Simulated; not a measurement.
# The I–V curve of a Re/LiH/Ir junction, part 2 of 4

Wanted: I(V) for Re/LiH/Ir. The lower electrode is Re hcp(0001), the upper one Ir fcc(111); the barrier is LiH rock salt(111) (Li and Li faces). In the first transport cell, after relaxation, the nearest pair of electrode and barrier is Re–Li at 2.96 Å, at a slant, at the lower face and Ir–Li at 2.76 Å, at a slant, at the upper one. All share a net of side 2.77 Å, which strains the lower electrode by +0.0 %, the upper one by +1.2 % and the barrier by -2.3 %, against typed lattice constants near PBE's. The first steps treat the bulk electrodes alone.

PBE DFT, plane waves, PAW files (the session's first sound run).

So far: The structure; The strained electrode, 2 atoms, electrode Re hcp(0001); The strained electrode, 3 atoms, electrode Ir fcc(111).

## (4) Relaxation

System of this step: Re/LiH/Ir. The cell holds 17 atoms: 4 Re, 5 Li, 4 H and 4 Ir. Cell: a = 2.770 Å, b = 2.770 Å, c = 43.348 Å, α = 90.0°, β = 90.0°, γ = 120.0°. Vacuum lies along c.

Tunnelling depends exponentially on distance, so the interfaces are relaxed first. A short slab in vacuum serves: only the barrier and the layers next to it are taken over, and later cells can add or drop layers in the barrier's middle. The dipole correction removes the field that unlike faces would set up across the vacuum.

File input.yaml:

```yaml
crystal:
  lattice:
    - [2.77, 0.0, 0.0]
    - [-1.385, 2.3988903685, 0.0]
    - [0.0, 0.0, 43.3477991297]
  atoms:
    - { symbol: Re, position: [0.0, 0.0, 0.1845537758] }
    - { symbol: Re, position: [0.33333333, 0.66666667, 0.236228833] }
    - { symbol: Re, position: [0.0, 0.0, 0.2879038902] }
    - { symbol: Re, position: [0.33333333, 0.66666667, 0.3395789474] }
    - { symbol: Li, position: [0.66666667, 0.33333333, 0.3937202374] }
    - { symbol: H, position: [0.0, 0.0, 0.4208566776] }
    - { symbol: Li, position: [0.33333333, 0.66666667, 0.4479931177] }
    - { symbol: H, position: [0.66666667, 0.33333333, 0.4751295579] }
    - { symbol: Li, position: [0.0, 0.0, 0.5022659981] }
    - { symbol: H, position: [0.33333333, 0.66666667, 0.5294024382] }
    - { symbol: Li, position: [0.66666667, 0.33333333, 0.5565388784] }
    - { symbol: H, position: [0.0, 0.0, 0.5836753186] }
    - { symbol: Li, position: [0.33333333, 0.66666667, 0.6108117587] }
    - { symbol: Ir, position: [0.66666667, 0.33333333, 0.6621373646] }
    - { symbol: Ir, position: [0.0, 0.0, 0.7132403178] }
    - { symbol: Ir, position: [0.33333333, 0.66666667, 0.764343271] }
    - { symbol: Ir, position: [0.66666667, 0.33333333, 0.8154462242] }
kpoints:
  mp_grid: { grid: [12, 12, 1] }
scf:
  occupations: { method: fermi_dirac, width: 0.1 }
  max_iter: 150
hamiltonian:
  xc: pbe
efield:
  axis: 3
  dipole_correction: true
relax:
  f_tol: 0.04
  max_steps: 60
output:
  forces: true
```

Command:

```
$ dft run input.yaml --threads 4 --pin off --max-ram 16384MiB --backend cpu --events-out ev --progress --plain --runs-dir out
```

Numbers of over 12 decimals in the logs are rounded to 6 here.

The log of the run:

```text
[...]
Crystal: 17 atoms, lattice volume = 288.043 Å³
Basis set: ecut = 420 eV, 5665 PW (Γ), exchange–correlation on 40×40×600 points (8 copies of the dense FFT grid, shifted against one another)
Bands: 91, of which v1, the nominal top of the filled ones, is band 74 counted from 1 (73 counted from 0)
Symmetry: 6 space group operations
[...]
k-points: 19 of 144 (time reversal used)
[...]
SCF iter   1: F=—  HF=-92301.630932 eV  |F-HF|=—  |Δ(HF+E_count)|=         —  Δρ=2.00e-2  dr2=9.31e1  ethr=1.77e-3  p=-0.021 e·Å  D=-1.34e-2 V/Å  ΔV_dip=0.58 eV  dr2_dipole=9.37e1  V_vac-E_F(+/−)=5.53/4.95 eV  ⟨swp⟩=8.2  Hψ=7310  notcnv=0  defer=2
efield: sawtooth ramp at fractional position 0.9500 (placed from the atoms, in the widest stretch of the axis that holds none; the zero of the levels goes with the place), width 0.1000; the density the first Hamiltonian is built on has a dipole p = -0.021 e·Å; the dipole correction subtracts the counter field D = -1.34e-2 V/Å, which shifts the + side's vacuum level by +0.58 eV against the − side's; the planar-averaged density in the ramp window peaks in size at 1.1e-4 e/Å³
[...]
SCF iter   2: F=—  HF=-92301.215907 eV  |F-HF|=—  |Δ(HF+E_count)|=   4.15e-1  Δρ=6.08e-3  dr2=1.39e0  ethr=1.77e-3  p=-0.017 e·Å  D=-1.09e-2 V/Å  ΔV_dip=0.47 eV  dr2_dipole=3.42e-1  V_vac-E_F(+/−)=5.41/4.94 eV  ⟨swp⟩=2.0  Hψ=2240  notcnv=0  defer=24
[...]
SCF iter   7: F=-92301.171467 eV  HF=-92301.171469 eV  |F-HF|=2.90e-6  |Δ(HF+E_count)|=   6.50e-6  Δρ=2.19e-5  dr2=4.45e-6  ethr=2.72e-8  p=-0.017 e·Å  D=-1.05e-2 V/Å  ΔV_dip=0.46 eV  dr2_dipole=1.81e-7  V_vac-E_F(+/−)=5.48/5.03 eV  ⟨swp⟩=4.2  Hψ=5240  notcnv=0
SCF 1 converged in 7 iterations: F = -92301.171467 eV  dr2 = 4.45e-6
[...]
relax step   1: F+E_penalty+E_count = -92301.17146653 eV  Δ(F+E_penalty+E_count) = +0.000e0 eV  max|allowed force component| = 1.645e0 eV/Å  Δτ_max = 0.0000 Å  (7 SCF iters, dr2 threshold 4.00e-5 eV, accepted)
[...]
SCF iter   1: F=—  HF=-92301.444939 eV  |F-HF|=—  |Δ(HF+E_count)|=         —  Δρ=1.54e-2  dr2=1.52e1  ethr=3.10e-3  p=-0.017 e·Å  D=-1.05e-2 V/Å  ΔV_dip=0.46 eV  dr2_dipole=1.63e1  V_vac-E_F(+/−)=5.49/5.03 eV  ⟨swp⟩=5.1  Hψ=4675  notcnv=0  defer=10
efield: sawtooth ramp at fractional position 0.9500 (handed on by an earlier solve), width 0.1000; the density the first Hamiltonian is built on has a dipole p = -0.017 e·Å; the dipole correction subtracts the counter field D = -1.05e-2 V/Å, which shifts the + side's vacuum level by +0.46 eV against the − side's; the planar-averaged density in the ramp window peaks in size at 7.1e-6 e/Å³
[...]
SCF iter   2: F=—  HF=-92301.513767 eV  |F-HF|=—  |Δ(HF+E_count)|=   6.88e-2  Δρ=1.35e-2  dr2=5.01e0  ethr=3.10e-3  p=-0.030 e·Å  D=-1.87e-2 V/Å  ΔV_dip=0.81 eV  dr2_dipole=3.53e0  V_vac-E_F(+/−)=5.35/4.54 eV  ⟨swp⟩=3.0  Hψ=3106  notcnv=0  defer=28
[...]
SCF iter   7: F=-92301.077176 eV  HF=-92301.077177 eV  |F-HF|=4.02e-7  |Δ(HF+E_count)|=   1.72e-6  Δρ=2.88e-5  dr2=3.26e-6  ethr=6.34e-8  p=-0.021 e·Å  D=-1.30e-2 V/Å  ΔV_dip=0.56 eV  dr2_dipole=1.25e-6  V_vac-E_F(+/−)=5.44/4.87 eV  ⟨swp⟩=4.0  Hψ=5173  notcnv=0
SCF 2 converged in 7 iterations: F = -92301.077176 eV  dr2 = 3.26e-6
relax step   2: F+E_penalty+E_count = -92301.07717642 eV  Δ(F+E_penalty+E_count) = +9.429e-2 eV  max|allowed force component| = 2.825e0 eV/Å  Δτ_max = 0.1983 Å  (7 SCF iters, dr2 threshold 1.00e-4 eV, rejected (line search))
[...]
SCF iter   9: F=-92301.391390 eV  HF=-92301.391390 eV  |F-HF|=1.14e-8  |Δ(HF+E_count)|=   1.69e-7  Δρ=1.71e-6  dr2=2.72e-8  ethr=6.80e-11  p=-0.021 e·Å  D=-1.31e-2 V/Å  ΔV_dip=0.57 eV  dr2_dipole=1.21e-8  V_vac-E_F(+/−)=5.47/4.90 eV  ⟨swp⟩=5.0  Hψ=5761  notcnv=0
SCF 3 converged in 9 iterations: F = -92301.391390 eV  dr2 = 2.72e-8
relax step   3: F+E_penalty+E_count = -92301.39139043 eV  Δ(F+E_penalty+E_count) = -2.199e-1 eV  max|allowed force component| = 3.555e-1 eV/Å  Δτ_max = 0.0982 Å  (9 SCF iters, accepted)
[...]
relax step   4: F+E_penalty+E_count = -92301.39775419 eV  Δ(F+E_penalty+E_count) = -6.364e-3 eV  max|allowed force component| = 6.919e-2 eV/Å  Δτ_max = 0.0613 Å  (6 SCF iters, dr2 threshold 7.90e-6 eV, accepted)
[...]
relax step   5: F+E_penalty+E_count = -92301.39886813 eV  Δ(F+E_penalty+E_count) = -1.114e-3 eV  max|allowed force component| = 4.379e-2 eV/Å  Δτ_max = 0.0278 Å  (7 SCF iters, accepted)
SCF iter   1: F=—  HF=-92301.400157 eV  |F-HF|=—  |Δ(HF+E_count)|=         —  Δρ=8.57e-4  dr2=2.62e-2  ethr=1.25e-4  p=-0.020 e·Å  D=-1.23e-2 V/Å  ΔV_dip=0.53 eV  dr2_dipole=1.83e-6  V_vac-E_F(+/−)=5.46/4.93 eV  ⟨swp⟩=2.1  Hψ=2830  notcnv=0  defer=35
[...]
SCF iter   7: F=-92301.399518 eV  HF=-92301.399518 eV  |F-HF|=3.13e-8  |Δ(HF+E_count)|=   3.32e-8  Δρ=1.55e-6  dr2=3.82e-8  ethr=6.80e-11  p=-0.020 e·Å  D=-1.24e-2 V/Å  ΔV_dip=0.54 eV  dr2_dipole=9.80e-9  V_vac-E_F(+/−)=5.46/4.93 eV  ⟨swp⟩=3.6  Hψ=6797  notcnv=0
SCF 6 converged in 7 iterations: F = -92301.399518 eV  dr2 = 3.82e-8
relax step   6: F+E_penalty+E_count = -92301.39951823 eV  Δ(F+E_penalty+E_count) = -6.501e-4 eV  max|allowed force component| = 1.386e-2 eV/Å  Δτ_max = 0.0124 Å  (7 SCF iters, accepted)
SCF converged after 7 iterations
Free energy (F): -92301.399518 eV
[...]
Internal energy: -92301.152263 eV  (E = F + TS)
E sigma→0 (E₀):  -92301.275890 eV
Entropy (-TS):   -0.247256 eV (-14.544 meV/atom)
Fermi energy:    8.948604 eV
Dipole field:    D = -0.012267 V/Å  (p = -0.019527 e·Å, saw-weighted, corrected)
Work function:   Φ+ = 5.4597 eV   Φ− = 4.9278 eV
Levels:          The Fermi level and band energies are counted from a zero that moves with the ramp; work functions are not
[...]
--- Forces (eV/Å), atoms counted from 1 ---
  atom   1  Re     0.00000000     0.00000000     0.00061764
  atom   2  Re     0.00000000     0.00000000    -0.00088690
  atom   3  Re     0.00000000    -0.00000000     0.00148715
  atom   4  Re    -0.00000000     0.00000000    -0.00186716
  atom   5  Li     0.00000000    -0.00000000    -0.00051192
  atom   6  H     -0.00000000     0.00000000    -0.00295404
  atom   7  Li     0.00000000    -0.00000000     0.00512200
  atom   8  H     -0.00000000     0.00000000    -0.00290520
  atom   9  Li     0.00000000    -0.00000000    -0.00125618
  atom  10  H     -0.00000000     0.00000000    -0.00014613
  atom  11  Li     0.00000000    -0.00000000     0.00462516
  atom  12  H      0.00000000    -0.00000000     0.00862911
  atom  13  Li    -0.00000000     0.00000000    -0.01385582
  atom  14  Ir     0.00000000    -0.00000000     0.00845597
  atom  15  Ir     0.00000000    -0.00000000    -0.00253528
  atom  16  Ir    -0.00000000     0.00000000    -0.00167131
  atom  17  Ir     0.00000000     0.00000000    -0.00033833
  max |Σ_I F_I| component: 8.76e-6 eV/Å
--- Relaxed structure (6 steps of the walk, 5 accepted, 0 SCFs on fresh bases) ---
  F+E_penalty+E_count = -92301.39951823 eV   max|allowed force component| = 1.386e-2 eV/Å
  atoms:
    - { symbol: Re, position: [3.1658035115753593e-17, 2.6827188085112136e-17, 0.186594] }
    - { symbol: Re, position: [0.333333, 0.666667, 0.235012] }
    - { symbol: Re, position: [3.127801172696876e-17, 2.6827188085112136e-17, 0.289288] }
    - { symbol: Re, position: [0.333333, 0.666667, 0.338185] }
    - { symbol: Li, position: [0.666667, 0.333333, 0.395542] }
    - { symbol: H, position: [3.0860409161899516e-17, 2.682718808511214e-17, 0.421519] }
    - { symbol: Li, position: [0.333333, 0.666667, 0.449492] }
    - { symbol: H, position: [0.666667, 0.333333, 0.475273] }
    - { symbol: Li, position: [3.0871732582512e-17, 2.6827188085112136e-17, 0.502948] }
    - { symbol: H, position: [0.333333, 0.666667, 0.528747] }
    - { symbol: Li, position: [0.666667, 0.333333, 0.556350] }
    - { symbol: H, position: [2.9707168035229556e-17, 2.6827188085112136e-17, 0.582347] }
    - { symbol: Li, position: [0.333333, 0.666667, 0.610076] }
    - { symbol: Ir, position: [0.666667, 0.333333, 0.662052] }
    - { symbol: Ir, position: [3.027594812345179e-17, 2.6827188085112136e-17, 0.712894] }
    - { symbol: Ir, position: [0.333333, 0.666667, 0.763742] }
    - { symbol: Ir, position: [0.666667, 0.333333, 0.813767] }
```

The job ended after 67 s (4 threads of Arm Neoverse V1, shared host; peak memory 1.1 GiB).

The steps of the relaxation:

```csv
step,energy less that of the first step (eV),largest force component (eV/Å)
1,0.0000,1.6454
2,0.0943,2.8252
3,-0.2199,0.3555
4,-0.2263,0.0692
5,-0.2274,0.0438
6,-0.2281,0.0139
```

Relaxation step 2 was tried and not accepted.

The run keeps the 6 symmetry operations that it works with, so distortions that break them were not tested.

The atoms that moved most (Å):

```csv
atom,dx,dy,dz,length
Re1,0.000,0.000,0.088,0.088
Li5,0.000,0.000,0.079,0.079
Ir17,0.000,0.000,-0.073,0.073
Li7,0.000,0.000,0.065,0.065
Re4,0.000,0.000,-0.060,0.060
Re3,0.000,0.000,0.060,0.060
H12,0.000,0.000,-0.058,0.058
Re2,0.000,0.000,-0.053,0.053
```

Numbers from this step:

```yaml
free_energy: -92301.3995 eV
fermi_energy: 8.949 eV
work_function_upper_face: 5.460 eV
work_function_lower_face: 4.928 eV
dipole_moment: -0.01953 e·Å
dipole_field: -0.01227 V/Å
```

The largest force component on a free atom ends at 0.014 eV/Å. The work functions of the outer faces are 4.93 and 5.46 eV.

(Part 2 of 4 ends here.)

[Logs are printed without paths, hosts, clocks, repeated set-up lines and the standing remarks that a program may print on its own settings, such as how far it seeks lower states.]

[Hosts, paths, dates, database ids (printed as entryN), source tags and the programs' standing remarks are cut or masked in the printed files.]
